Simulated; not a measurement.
Energy ranking of GaSb2Te2 structures

Method: DFT PBE, scalar-relativistic, plane waves, PAW. Settings: cutoff 420 eV, Γ-centred meshes spaced at most about 0.3 Å⁻¹, and about 0.25 Å⁻¹ or finer for metals (2π included), Gaussian smearing. No spin polarisation.

The zero of energy is the elements' standard structures at the same level; no fitted shifts are applied.

Temperature and zero-point effects are left out. Only the structures computed here compete, so a lower one can exist. For metals, differences of a few meV/atom aren't resolved. These runs have no spin–orbit coupling, which can matter for Sb and Te. In P6/mmm at 33.4 Å³/atom, P6/mmm at 33.9 Å³/atom, P6/mmm at 43.0 Å³/atom an odd number of electrons in the primitive cell allows no gap without spin; a larger cell or a magnetic state could open one. The reference form of Te is held partly by dispersion forces, which this level lacks.

Invented guesses were relaxed alike, and ends that match in structure were merged. ΔE counts from the first row. Coordination counts Sb or Te atoms around Ga (for each partner element, those within 1.25 times its shortest distance or 1.15 times the sum of covalent radii, where it is the nearest in units of that sum or under 1.3; the shortest distance is added where it exceeds 1.18 times the sum of covalent radii). The ends were matched against large subsets of the Crystallography Open Database and the Materials Project, so a missing match doesn't prove that a structure is unreported.

```tsv
#	reached from	type and space group	atoms	Å³/atom	coordination	ΔE (meV/atom)	gap on mesh (eV)	in databases
1	random cell	Pn-3m (No. 224)	10	30.9	Ga 8	0	0.00	no match
2	random cell	P6/mmm (No. 191)	5	33.4	Ga 6 from 3.2 Å	10	0.00	no match
3	random cell	P6/mmm (No. 191)	5	33.9	Ga 6 from 3.3 Å	17	0.00	no match
4	random cell	P6/mmm (No. 191)	5	43.0	Ga 8	305	0.00	no match
```

The lowest: Space group Pn-3m (No. 224), cubic, a = 6.764 Å. Ga has 4 Te at 2.93 Å and 4 Sb at 2.93 Å; Sb has 2 Ga at 2.93 Å and 6 Te at 3.38 Å; around Te lie 2 Ga at 2.93 Å and 6 Sb at 3.38 Å. Its energy over the elements is +0.21 eV/atom. A positive value: parting into the elements would lower its energy. An observed structure of this formula, if there is one, may be missing.

```
CELL_PARAMETERS angstrom
6.76373 0.00000 0.00000
0.00000 6.76373 0.00000
0.00000 0.00000 6.76373
ATOMIC_POSITIONS crystal
Ga 0.00000 0.00000 0.00000
Ga 0.50000 0.50000 0.50000
Sb 0.75000 0.75000 0.75000
Sb 0.25000 0.25000 0.75000
Sb 0.25000 0.75000 0.25000
Sb 0.75000 0.25000 0.25000
Te 0.25000 0.25000 0.25000
Te 0.75000 0.75000 0.25000
Te 0.75000 0.25000 0.75000
Te 0.25000 0.75000 0.75000
```

The second: Space group P6/mmm (No. 191), hexagonal, a = 5.623 Å, c = 6.093 Å. Ga has 6 Sb at 3.25 Å; Sb is surrounded by 2 Te at 3.05 Å, 3 Ga at 3.25 Å and 3 Sb at 3.25 Å; around Te lie 2 Sb at 3.05 Å and 3 Te at 3.25 Å. Counting Sb or Te atoms around Ga, the first has Ga 8 and the second has Ga 6 from 3.2 Å. Cells relaxed within their symmetry can be saddle points.

```yaml
crystal:
  lattice:
    - [5.62336, 0.00000, 0.00000]
    - [-2.81168, 4.86997, 0.00000]
    - [0.00000, 0.00000, 6.09339]
  atoms:
    - { symbol: Ga, position: [0.00000, 0.00000, 0.50000] }
    - { symbol: Sb, position: [0.33333, 0.66667, 0.50000] }
    - { symbol: Sb, position: [0.66667, 0.33333, 0.50000] }
    - { symbol: Te, position: [0.33333, 0.66667, 0.00000] }
    - { symbol: Te, position: [0.66667, 0.33333, 0.00000] }
```

Some types were kept out of the candidates beforehand, so the set may lack a known form.
